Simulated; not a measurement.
# Kick test of a cell of InP

The cell was reached from a generator's guess, though it ends in a space group that the Crystallography Open Database lists for this formula.

All numbers below come from DFT PBE, scalar-relativistic, plane waves, PAW. Plane waves to 420 eV, a k mesh through Γ of 6×8×10 on the computed 8-atom cell and Gaussian smearing (0.10 eV); no spin polarisation.

The cell below (8 atoms, space group Fm-3m (No. 225)) is relaxed within its symmetry.

```
CELL_PARAMETERS angstrom
7.83631 0.00000 0.00000
0.00000 5.53683 0.00000
0.00000 0.00000 3.91502
ATOMIC_POSITIONS crystal
In 0.75000 0.00000 0.49997
In 0.00000 0.50000 0.00000
In 0.25000 0.00000 0.50003
In 0.50000 0.50000 0.00000
P 0.75000 0.50000 0.50027
P 0.00000 0.00000 0.00000
P 0.25000 0.50000 0.49973
P 0.50000 0.00000 0.00000
```

For the test it was strained at random (σ = 1.5 % a component), the atoms were moved at random (σ = 0.10 Å), and all was relaxed again on a coarse 6×4×4 mesh (in the run’s order of axes) with 0.20 eV smearing, with no symmetry imposed.

**Question.** Is the structure stable against such a distortion?

**Answer.** It returns, within 1 meV/atom of the unmoved cell on that mesh and with the same symmetry when read at 0.1 Å (Pmma at 0.01 Å, so small strains and shifts remain). No instability shows in this cell; modes of other wave vectors, which need another repeat, aren't tested.

Wall-clock times with 8 atoms in the input, where recorded: PBE single point, 20 s; PBE cell relaxation (2 runs), 4.1 to 7.4 min each. They ran on one thread of Arm Neoverse V1. Launch command: `dft run input.yaml --threads 1 --pin off --max-ram 2560MiB --backend cpu --events-out ev --progress --plain --runs-dir out`. The times give a sense of scale, and aren't a controlled comparison. The hosts were shared, and the program was a development build.
